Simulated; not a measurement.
**TiO (rocksalt): equation of state and elastic constants**

The task here is to estimate one member of a computed series from the others.

Computed with an electronic-structure code (DFT PBEsol, scalar-relativistic, plane waves, PAW, unless a step's input says otherwise).

## The structure to begin with

Symmetry: Fm-3m, No. 225, cubic system. The conventional cell has a = 4.224 Å, b = 4.224 Å, c = 4.224 Å, α = 90.00°, β = 90.00°, γ = 90.00°. Ti (site symmetry m-3m) has 6 O at 2.11 Å as nearest neighbours. Around O (site symmetry m-3m) lie 6 Ti at 2.11 Å.

Structure file:

```cif
data_structure
_symmetry_space_group_name_H-M 'P 1'
_symmetry_Int_Tables_number 1
_cell_length_a 2.9867
_cell_length_b 2.9867
_cell_length_c 2.9867
_cell_angle_alpha 60.000
_cell_angle_beta 60.000
_cell_angle_gamma 60.000
_cell_volume 18.84
loop_
_atom_site_label
_atom_site_type_symbol
_atom_site_fract_x
_atom_site_fract_y
_atom_site_fract_z
_atom_site_occupancy
Ti1 Ti 0.50000 0.50000 0.50000 1
O1 O 0.00000 0.00000 0.00000 1
```

An earlier run at PBEsol left this cell at 9.420 Å³/atom and -0.01 GPa (12×12×12 mesh).

Volume factors to run: 0.980, 1.020, 0.960, 1.040.

Set-up of the first run:

Input file input.yaml:

```yaml
crystal:
  lattice:
    - [0.0, 2.0977718436, 2.0977718436]
    - [2.0977718436, 0.0, 2.0977718436]
    - [2.0977718436, 2.0977718436, 0.0]
  atoms:
    - { symbol: Ti, position: [0.5, 0.5, 0.5], spin: 0.05 }
    - { symbol: O, position: [0.0, 0.0, 0.0] }
basis:
  ecutwfc: 420
  ecutrho_ratio: 4
kpoints:
  mp_grid: { grid: [12, 12, 12] }
hamiltonian:
  xc: pbesol
scf:
  occupations: { method: gaussian, width: 0.05 }
output:
  forces: true
  stress: true
  eigenvalues: true
  populations: true
magnetization:
  spin_polarized: true
```

Steps of the session up to this table: At 0.980 of the relaxed volume; Scaling the volume by 1.020; At 0.960 of the relaxed volume; Scaling the volume by 1.040.

One table of the session follows, with a row left open; its other results are not shown here.

It belongs to the step «Energy and pressure against volume». 

| volume (Å³/atom) | energy (meV/atom) | pressure (GPa) |
| --- | --- | --- |
| 9.043 | 12.49 | 11.10 |
| 9.232 | 2.98 | 5.24 |
| 9.420 | 0.00 | -0.01 |
| 9.608 | ? | ? |
| 9.797 | 10.96 | -8.93 |

**Question.** Estimate the row for volume (Å³/atom) = 9.608.

Worked estimate for «energy (meV/atom)». A straight line through the neighbours (9.420, 0.00) and (9.797, 10.96) gives 0.00 + (10.96 − 0.00) × (9.608 − 9.420) / (9.797 − 9.420) = 5.47; a parabola fitted to 3 rows on both sides gives 2.64.

**Answer.** energy (meV/atom): 2.82; pressure (GPa): -4.71. In «energy (meV/atom)» the line misses by +2.65 and the parabola by -0.18.

To keep in mind: Warnings in the runs' records: seeded moment not kept.

One of the runs behind this, the PBEsol elastic-constant run (2 atoms in its input), needed 4.6 s of wall time on 4 threads (processor not recorded). The program was a development build.
